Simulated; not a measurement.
A 15-atom cell of LaY5O9 built on the B-type structure (relaxed group Cm), relaxed with r2SCAN. It is monoclinic, Cm (No. 8); conventional cell a = 13.996 Å, b = 3.540 Å, c = 8.711 Å, β = 99.1°, 14.20 Å³ an atom. Y has 7 O at 2.24–2.77 Å; Y has 7 O at 2.23–2.50 Å; Y has 6 O at 2.20–2.45 Å; Y has 7 O at 2.21–2.83 Å; Y has 7 O at 2.23–2.72 Å; La has 6 O at 2.30–2.58 Å; O has 4 Y at 2.40–2.51 Å and 1 La at 2.45 Å; O has 3 Y at 2.21–2.23 Å and 1 La at 2.32 Å (further sites aren't listed).

```cif
data_structure
_symmetry_space_group_name_H-M 'Cm'
_symmetry_Int_Tables_number 8
_cell_length_a 13.9963
_cell_length_b 3.5396
_cell_length_c 8.7114
_cell_angle_alpha 90.000
_cell_angle_beta 99.148
_cell_angle_gamma 90.000
_cell_volume 426.08
loop_
_atom_site_label
_atom_site_type_symbol
_atom_site_symmetry_multiplicity
_atom_site_Wyckoff_symbol
_atom_site_fract_x
_atom_site_fract_y
_atom_site_fract_z
_atom_site_occupancy
Y1 Y 2 a 0.13725 0.50000 0.49233 1
Y2 Y 2 a 0.36691 0.00000 0.51600 1
Y3 Y 2 a 0.02965 0.00000 0.81606 1
Y4 Y 2 a 0.18878 0.50000 0.13635 1
Y5 Y 2 a 0.30415 0.00000 0.85742 1
La1 La 2 a 0.45887 0.50000 0.19290 1
O1 O 2 a 0.13320 0.00000 0.28672 1
O2 O 2 a 0.31636 0.50000 0.01508 1
O3 O 2 a 0.30603 0.50000 0.36444 1
O4 O 2 a 0.48085 0.00000 0.36440 1
O5 O 2 a 0.03387 0.50000 0.66595 1
O6 O 2 a 0.49289 0.00000 0.99241 1
O7 O 2 a 0.16990 0.00000 0.97088 1
O8 O 2 a 0.20997 0.00000 0.61883 1
O9 O 2 a 0.37132 0.50000 0.71022 1
```

The questions ask for values computed with an electronic-structure code on this geometry. The cell comes from a prototype generator: it can be a known phase or a hypothetical one. No magnetic order is allowed.

(1) Is there a gap with r2SCAN, and of what kind?

(2) Estimate the gap with PBE+SOC on 8×8×4.

(3) How does the gap change from r2SCAN to HSE06 (4×4×2)?

(4) What does PBE0 give for the gap (4×4×2 mesh)?

(5) What are ε∞ and the Born charges with r2SCAN?

(6) What do these levels agree on?

Answers

(1) r2SCAN gives an indirect gap of 4.37 eV, from k = (1/4, -0.312, 0.458) to Y₂; the least direct gap is 4.49 eV at Y₂.

(2) PBE+SOC gives an indirect gap of 3.84 eV, from k = (1/4, -0.312, 0.458) to Y₂; the least direct gap is 4.00 eV at Y₂. The gap differs by -0.53 eV from r2SCAN's.

(3) With HSE06 the valence top lies at k = (1/4, -0.312, 0.458) and the conduction bottom at Y₂, 5.41 eV higher; the smallest vertical gap, at Y₂, is 5.53 eV. The gap differs by +1.04 eV from r2SCAN's.

(4) With PBE0 the valence top lies at k = (1/4, -0.312, 0.458) and the conduction bottom at Y₂, 6.17 eV higher; the smallest vertical gap, at Y₂, is 6.29 eV. The gap differs by +1.80 eV from r2SCAN's.

(5) ε∞: 4.01, 4.17 and 4.20 along x, y and z. Born charges, averaged over directions: Y +3.68 to +3.79, La +4.01, O -2.62 to -2.46 e. The program notes that the ground state's band table doesn't vouch for all the bands that the response reads.

(6) Among these functionals the gap stays indirect.

Only the levels marked +SOC include spin-orbit coupling.

Where an edge lies off the special points, it is a point of the mesh or the k point where a search put PBE's edge or least direct gap, reused for the other functionals, whose own edges may lie a little apart.

Coordinates of k points refer to the reciprocal vectors of the primitive cell of the runs.

The meshes of the hybrids are coarse, so their gaps aren't converged to the digits shown.

PBE's own run along the path (3.88 eV) came before the search for the edges and missed one, so it isn't listed.

Time and hardware: 8 timed runs behind this (inputs of 15 atoms) needed 17 s to 4 min of wall time each (median 70 s), on one NVIDIA H100 GPU, with 2 threads of AMD EPYC 7R13 (Zen 3). Of these: r2SCAN single point, 19 s; PBE band structure, 51 s; r2SCAN relaxation, 67 s; PBE relaxation, 72 s; HSE06 single point, 1.9 min; PBE0 single point, 2.1 min. The times give a sense of scale, and aren't a controlled comparison. The hosts were shared, so the times are rough. The program was a development build.
